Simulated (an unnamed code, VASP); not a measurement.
## AlN in VASP and in the unnamed code

```
CELL_PARAMETERS angstrom
3.12143 0.00000 0.00000
-1.56072 2.70324 0.00000
0.00000 0.00000 17.50000
ATOMIC_POSITIONS crystal
Al 0.33333 0.66667 0.25714
Al 0.33333 0.66667 0.49143
N 0.66667 0.33333 0.25714
N 0.00000 0.00000 0.49143
```

Alike in both runs: task single point; functional PBE; dispersion D3(BJ); k mesh 9 × 9 × 1; occupations gaussian, width 0.05 eV; no spin polarisation.

|  | VASP | unnamed code |
| --- | --- | --- |
| version | VASP 6.6.1 | unnamed code |
| potentials or method | VASP PAW PBE potentials, release 64 (Al, N) | scalar-relativistic, plane waves, PAW |
| plane-wave cutoff (eV) | 520 | 420 |
| valence electrons in the cell | 16 | 16 |

```tsv
	VASP	unnamed code	unnamed code less VASP
gap on the k mesh at the Fermi level (eV)	2.52	2.52	0.000
least direct gap on the mesh (eV)	3.22	3.22	0.000
rms of the force components (eV/Å)	0.033	0.033	-0.0001
```

Run times:

- unnamed code: 0.83 s of wall time on 4 threads of an Arm Neoverse V1, started by `dft run input.yaml --threads 4 --pin off --max-ram 12288MiB --backend cpu --events-out ev --progress --plain --runs-dir out`.

Each time is that of a single run on a shared host, so it is rough. A run may also have computed things that aren't shown. The unnamed code was a development build.
